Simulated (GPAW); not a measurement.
Crystal: CuS.

```xyz
2
Lattice="3.4355 0.0000 0.0000 -1.7178 2.9753 0.0000 0.0000 0.0000 3.3529" Properties=species:S:1:pos:R:3 pbc="T T T"
Cu    0.0000    0.0000    0.0000
S     1.7178    0.9918    1.6765
```

Measurements of this composition are mostly on another form, of space group No. 194.

Base run:

- Program: GPAW 26.7.0
- Functional: r2SCAN
- Potentials or basis: GPAW PAW data sets (gpaw-data 1.2.1)
- Cutoff: 600 eV
- Basis: pw
- k mesh: 6 × 6 × 6
- Occupations: gaussian, width 0.05 eV
- Spin: collinear spin, ferromagnetic start
- Starting moments: [0.6, 0.0] μB
- Hubbard terms: Cu d U = 7 eV

Its results: band gap on the k mesh none (metal or under the smearing width); pressure -8.8 GPa; net moment 0.27 μB per cell; site moments Cu +0.07; S +0.13 μB.

The run is repeated on the same cell with these changes: hubbard terms from Cu d U = 7 eV to Cu d U = 5 eV. What comes out?

Band gap on the k mesh none (metal or under the smearing width); pressure -9.4 GPa; net moment 0.24 μB per cell; site moments Cu +0.08; S +0.11 μB.

Caveats: with these Cu and Au data sets, volumes or pressures lay over 1.5 % or 2 GPa off other programs in two to four cells of ten; the PAW data sets were made with another functional, which shifts forces and pressure a little.

Time and hardware: of two timed runs behind this (r2SCAN+U single point; inputs of 2 atoms), the shorter took 41 s of wall time and the longer 76 s, on one thread of Arm Neoverse V2 or Intel Xeon 6975P-C (Granite Rapids). The hosts were shared, so the times are rough.
